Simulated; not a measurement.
An input:

```yaml
crystal:
  lattice:
    - [2.6877052521, 0.0, 0.0]
    - [-1.343852626, 2.3276210262, 0.0]
    - [0.0, 0.0, 8.7648660142]
  atoms:
    - { symbol: Rh, position: [0.0, 0.0, 0.0] }
    - { symbol: Rh, position: [1.0, 0.0, 0.5] }
    - { symbol: Rh, position: [0.3333333333, 0.6666666667, 0.25] }
    - { symbol: Rh, position: [0.6666666667, 0.3333333333, 0.75] }
hamiltonian:
  xc: revpbe
  pseudopotentials:
    kind: paw
    paw:
      Rh: "pseudopotentials/Rh.paw"
basis:
  ecutwfc: 420
  fft_grid_basis: typed
kpoints:
  mp_grid: { grid: [15, 15, 4], shift: [0, 0, 0] }
magnetization:
  spin_polarized: false
scf:
  occupations: { method: fermi_dirac, width: 0.1 }
  lower_state_search: "off"
output:
  stress: true
```

Terminal output

```
Engine: dft, aarch64-unknown-linux-gnu
Pseudopotentials: kind: paw
Pseudopotential: Rh, paw, valence charge 17, recommended cutoff 420 eV (normal) 
Functional definition: revPBE
  parameter kappa = 1.245
  parameter beta = 0.06672455060314922
  exchange = pbe_x(kappa = kappa, mu = beta*pi^2/3)
  correlation = pbe_c(beta = beta)
Crystal: 4 atoms, lattice volume = 54.833 Å³
Basis set: ecut = 420 eV, 1091 PW (Γ)
Bands: 41, of which v1, the nominal top of the filled ones, is band 34 counted from 1 (33 counted from 0)
Symmetry: 24 space group operations
Space group: P63/mmc (ITA 194), of the structure as read, at distance tolerance 3.8e-5 Å
k-points: 81 of 900
Non-local potential: Rh, projectors of the file, l = 0: 3, l = 1: 2, l = 2: 2, l = 3: 1
PAW form: soft (Blöchl's): semilocal exchange-correlation on the pseudo side does not see the compensation charge
PAW frozen core: Rh, regenerated for the run's functional, and the local potential with it (the file was generated under x = pbe(κ = 0.804, μ = 0.2195149727645171), c = pbe(β = 0.06672455060314922))
PAW one-centre angular grid: Rh, 590 points (default); XC on 64 Gauss nodes
Initial density: superposition of atomic densities (neutral atoms: chi_scale 0, normalization atom), corrected by the library's trained network
Initial wavefunctions: pseudopotential atomic-orbital guess
Functional: x = revpbe(κ = 1.245, μ = 0.2195149727645171), c = pbe(β = 0.06672455060314922)
SCF iter   1: F=—  HF=-25632.806638 eV  |F-HF|=—  |Δ(HF+E_count)|=         —  Δρ=6.65e-3  dr2=8.43e-3  ethr=1.77e-3  ⟨swp⟩=5.8  Hψ=11136  notcnv=0  defer=9
SCF iter   2: F=—  HF=-25632.809131 eV  |F-HF|=—  |Δ(HF+E_count)|=   2.49e-3  Δρ=3.47e-3  dr2=1.83e-3  ethr=1.24e-5  ⟨swp⟩=2.0  Hψ=4967  notcnv=0  defer=10
SCF iter   3: F=—  HF=-25632.809945 eV  |F-HF|=—  |Δ(HF+E_count)|=   8.14e-4  Δρ=5.85e-4  dr2=5.79e-5  ethr=2.69e-6  ⟨swp⟩=2.3  Hψ=4550  notcnv=0  defer=10
SCF iter   4: F=—  HF=-25632.809994 eV  |F-HF|=—  |Δ(HF+E_count)|=   4.84e-5  Δρ=8.43e-5  dr2=1.26e-6  ethr=8.52e-8  ⟨swp⟩=2.1  Hψ=4922  notcnv=0  defer=10
SCF iter   5: F=—  HF=-25632.809994 eV  |F-HF|=—  |Δ(HF+E_count)|=   4.06e-7  Δρ=1.73e-5  dr2=1.16e-7  ethr=1.85e-9  ⟨swp⟩=2.4  Hψ=5805  notcnv=0  defer=10
SCF iter   6: F=-25632.809994 eV  HF=-25632.809994 eV  |F-HF|=1.24e-10  |Δ(HF+E_count)|=   4.94e-9  Δρ=4.93e-6  dr2=6.01e-9  ethr=1.47e-10  ⟨swp⟩=4.0  Hψ=10456  notcnv=0
SCF 1 converged in 6 iterations: F = -25632.809994 eV  dr2 = 6.01e-9
SCF converged after 6 iterations
Free energy (F): -25632.809994 eV
Harris-Foulkes:  -25632.809994 eV  (|F-HF|=1.24e-10)
Internal energy: -25632.621239 eV  (E = F + TS)
E sigma→0 (E₀):  -25632.715616 eV
Entropy (-TS):   -0.188755 eV (-47.189 meV/atom)
Fermi energy:    22.559439 eV
--- Per-component energies (eV) ---
  E_band       = -330.712550
  E_kinetic    = 2295.158861
  E_local      = -6239.099977  (includes V_loc(G=0)·N_el)
  E_nonlocal   = 1415.871505
  E_hartree    = 2197.575490
  E_xc         = -889.034909
  E_vxc        = -1115.290449  (∫ρ·V_xc dr)
  E_paw        = -14368.550741  (= ΣΔE_a)
  E_vpaw       = -1082.506670  (= ΣTr[D̂ρ^β])
  E_aug_tail   = 0.003481  (compensation charges beyond the density's cutoff)
  E_ewald      = -10044.245499
  E_core_change = -0.299450  (= ΣΔE_core)
  E_smearing   = -0.188755  (= −TS)
  E_closure    = 0.000000  (closes the sum)
  Σ components = -25632.809994   (vs F -25632.809994, Δ=0.00e0)
--- Stress (GPa, compression-positive) ---
       10.870009       0.000000       0.000000
        0.000000      10.870009       0.000000
        0.000000       0.000000      10.994285
  P = ⅓ Tr σ = 10.9114 GPa (109.114 kbar)
```

Cost: the revPBE equation of state behind this (4 atoms in its input) took 3.4 s of wall time on 2 threads of Arm Neoverse V1. The host was shared, and the program was a development build.
